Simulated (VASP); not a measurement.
## ZrS2 (1T (CdI2) bulk): one LDA single-point calculation in two programs

```
Zr S
1.0
     3.67440    0.00000    0.00000
    -1.83720    3.18212    0.00000
     0.00000    0.00000    5.85686
Zr S
1 2
Direct
  0.00000 0.00000 0.00000
  0.33333 0.66667 0.24623
  0.66667 0.33333 0.75377
```

Datasets and cutoffs are each program's own. VASP's cell holds 24 valence electrons and the unnamed code's 24. LDA means the Perdew–Zunger form with relativistic exchange in VASP and the Perdew–Wang form in the unnamed code. The unnamed code's stress includes a Pulay correction; VASP's doesn't.

Cutoffs: 520 eV in VASP, 420 eV in the unnamed code. k meshes: 12×12×4 and 12×12×4.

```
                                VASP    unnamed
gap between bands v and c    0.75 eV    0.76 eV
         least direct gap    1.40 eV    1.39 eV
                 pressure   -4.0 GPa   -4.0 GPa
            largest force  0.25 eV/Å  0.27 eV/Å
```

Band v is the last that the valence electrons fill when counted band by band, and c is the next. Levels in eV from the top of v, the unnamed code:

| point | v−1 | v | c | c+1 |
| --- | --- | --- | --- | --- |
| Γ | -0.17 | -0.01 | 1.38 | 1.38 |
| M | -1.94 | -1.33 | 0.95 | 3.08 |
| K | -2.16 | -1.50 | 1.99 | 3.03 |
| A | -0.32 | -0.32 | 1.34 | 1.34 |
| L | -1.04 | -0.81 | 0.76 | 3.07 |
| H | -1.86 | -1.86 | 2.11 | 2.70 |

VASP:

```json
{"point": "Γ", "v−1": "-0.17", "v": "-0.01", "c": "1.38", "c+1": "1.38"}
{"point": "M", "v−1": "-1.94", "v": "-1.33", "c": "0.94", "c+1": "3.08"}
{"point": "K", "v−1": "-2.16", "v": "-1.49", "c": "1.99", "c+1": "3.03"}
{"point": "A", "v−1": "-0.32", "v": "-0.32", "c": "1.34", "c+1": "1.34"}
{"point": "L", "v−1": "-1.04", "v": "-0.82", "c": "0.75", "c+1": "3.07"}
{"point": "H", "v−1": "-1.86", "v": "-1.86", "c": "2.12", "c+1": "2.70"}
```

Forces (eV/Å), VASP:

```csv
atom,Fx,Fy,Fz
Zr,0.000,0.000,0.000
S,0.000,0.000,-0.254
S,0.000,0.000,0.254
```

unnamed code:

| atom | Fx | Fy | Fz |
| --- | --- | --- | --- |
| Zr | 0.000 | 0.000 | 0.000 |
| S | 0.000 | 0.000 | -0.272 |
| S | 0.000 | 0.000 | 0.272 |

The LDA single point behind this (3 atoms in its input) needed 35 s (wall time) on one MPI rank of Intel Xeon 6975P-C. Launch command: `mpirun -np 1 vasp_std`. The host was shared, so the time is rough.
